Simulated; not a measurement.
Theory: DFT PBE, scalar-relativistic, plane waves, PAW, and for the lanthanide a 4f-in-core norm-conserving potential. Settings: cutoff 690 eV, Γ-centred meshes spaced at most about 0.3 Å⁻¹, and about 0.25 Å⁻¹ or finer for metals (2π included), Gaussian smearing. No spin polarisation.

Each guess is relaxed in cell and atoms at zero pressure, on a coarse mesh first where it starts far from rest and then on a converged one. The steps can't lower the symmetry of the start, but it can rise. Energies are static (0 K, no zero-point motion).

Two unrelaxed guesses for TmSb2Cl2:

A.

```cif
data_structure
_symmetry_space_group_name_H-M 'P4/mmm'
_symmetry_Int_Tables_number 123
_cell_length_a 4.8537
_cell_length_b 4.8537
_cell_length_c 6.5838
_cell_angle_alpha 90.000
_cell_angle_beta 90.000
_cell_angle_gamma 90.000
_cell_volume 155.10
loop_
_atom_site_label
_atom_site_type_symbol
_atom_site_symmetry_multiplicity
_atom_site_Wyckoff_symbol
_atom_site_fract_x
_atom_site_fract_y
_atom_site_fract_z
_atom_site_occupancy
Tm1 Tm 1 a 0.00000 0.00000 0.00000 1
Sb1 Sb 2 h 0.50000 0.50000 0.24000 1
Cl1 Cl 2 e 0.00000 0.50000 0.50000 1
```

B.

```cif
data_structure
_symmetry_space_group_name_H-M 'P-3m1'
_symmetry_Int_Tables_number 164
_cell_length_a 4.9148
_cell_length_b 4.9148
_cell_length_c 7.7145
_cell_angle_alpha 90.000
_cell_angle_beta 90.000
_cell_angle_gamma 120.000
_cell_volume 161.38
loop_
_atom_site_label
_atom_site_type_symbol
_atom_site_symmetry_multiplicity
_atom_site_Wyckoff_symbol
_atom_site_fract_x
_atom_site_fract_y
_atom_site_fract_z
_atom_site_occupancy
Tm1 Tm 1 a 0.00000 0.00000 0.00000 1
Sb1 Sb 2 d 0.33333 0.66667 0.64590 1
Cl1 Cl 2 d 0.33333 0.66667 0.25850 1
```

Problem. Where do they end, and which end is lower?

Solution. B ends lower, by 0.87 eV/atom. A: P4/mmm at 31.0 Å³/atom → P4/mmm at 26.9 Å³/atom; B: P-3m1 at 32.3 Å³/atom → P-3m1 at 34.1 Å³/atom. The shortest distance is 2.90 Å (Sb–Sb) in the end of A and 2.72 Å (Tm–Cl) in the end of B. The end of A holds Sb–Sb pairs (shortest 2.90 Å); the end of B holds Sb–Sb nets (shortest 2.83 Å). End of A. Conventional cell: a = 4.377 Å, c = 7.014 Å. Tm is surrounded by 8 Sb at 3.42 Å; Sb is surrounded by 1 Sb at 2.90 Å, 4 Cl at 3.00 Å and 4 Tm at 3.42 Å; around Cl lie 4 Sb at 3.00 Å and 4 Cl at 3.10 Å. End of B. Conventional cell: a = 3.910 Å, c = 12.894 Å. Tm is surrounded by 6 Cl at 2.72 Å; Sb has 3 Sb at 2.83 Å; around Cl lie 3 Tm at 2.72 Å.

Ends held by symmetry can be saddle points. No dispersion correction is applied, so the spacing and binding between layers, chains or molecules are poorly described (P-3m1), and this can change margins and order among such cells. Spin–orbit coupling, which can matter for Sb, is left out. In P-3m1, P4/mmm an odd number of valence electrons (the lanthanide is held trivalent, its 4f shell in the core) allows no gap without spin; another valence of the lanthanide, a larger cell or a magnetic state could open one.

The lanthanide is trivalent by construction, without f bands, f moments or other valences.
